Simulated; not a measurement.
Computed with an electronic-structure code, DFT PBE, scalar-relativistic, plane waves, PAW, and for the lanthanide a 4f-in-core norm-conserving potential. All cells share a 690 eV cutoff and Γ-centred k meshes spaced about 0.3 Å⁻¹ or finer (0.25 for metals, 2π included). No spin polarisation.

Relaxed structures of Ho3Ge2F, with energies over the first row. Coordination counts Ge or Ho atoms around F (for each partner element, those within 1.25 times its shortest distance or 1.15 times the sum of covalent radii, where it is the nearest in units of that sum or under 1.3).

| # | form | sites | V (Å³/atom) | coordination | ΔE (meV/atom) |
| --- | --- | --- | --- | --- | --- |
| 1 | R-3m | Ho 3b, 6c; Ge 6c; F 3a | 27.7 | F 2 | 0 |
| 2 | P-3m1 | Ho 2d, 1b; Ge 2d; F 1a | 22.4 | F 6 | 103 |

A further structure, relaxed alike:

```cif
data_structure
_symmetry_space_group_name_H-M 'P4mm'
_symmetry_Int_Tables_number 99
_cell_length_a 3.9546
_cell_length_b 3.9546
_cell_length_c 8.7470
_cell_angle_alpha 90.000
_cell_angle_beta 90.000
_cell_angle_gamma 90.000
_cell_volume 136.79
loop_
_atom_site_label
_atom_site_type_symbol
_atom_site_symmetry_multiplicity
_atom_site_Wyckoff_symbol
_atom_site_fract_x
_atom_site_fract_y
_atom_site_fract_z
_atom_site_occupancy
Ho1 Ho 1 a 0.00000 0.00000 0.63200 1
Ho2 Ho 1 a 0.00000 0.00000 0.28280 1
Ho3 Ho 1 b 0.50000 0.50000 0.94068 1
Ge1 Ge 1 a 0.00000 0.00000 0.95159 1
Ge2 Ge 1 b 0.50000 0.50000 0.50742 1
F1 F 1 b 0.50000 0.50000 0.18552 1
```

**Question.** Place it among the others.

**Answer.** It is the highest, 240 meV/atom above row 1, with space group P4mm (No. 99) and 22.8 Å³/atom. Counting Ge or Ho atoms around F, this cell has F 1 and row 1 has F 2. Around Ho on its first site lie 1 Ge at 2.80 Å, 4 Ge at 3.00 Å and 1 Ho at 3.05 Å; around Ho on its second site lie 1 Ge at 2.90 Å, 4 F at 2.92 Å, 1 Ho at 3.05 Å and 4 Ge at 3.42 Å; around Ge on its first site lie 6 Ho at 2.80–2.90 Å; F is surrounded by 1 Ho at 2.14 Å, 1 Ge at 2.82 Å and 4 Ho at 2.92 Å; 2 more sites not described.

Cells relaxed within their symmetry can be saddle points.

The lanthanide is trivalent by construction, without f bands, f moments or other valences.

Time and hardware: 3 of the runs behind this (PBE cell relaxation; inputs of 6 atoms) needed 5.7 to 17 min of wall time each, on one thread of Arm Neoverse V2. Launch command: `dft run input.yaml --threads 1 --pin off --max-ram 2816MiB --backend cpu --events-out ev --progress --plain --runs-dir out`. The hosts were shared, so the times are rough. The program was a development build.
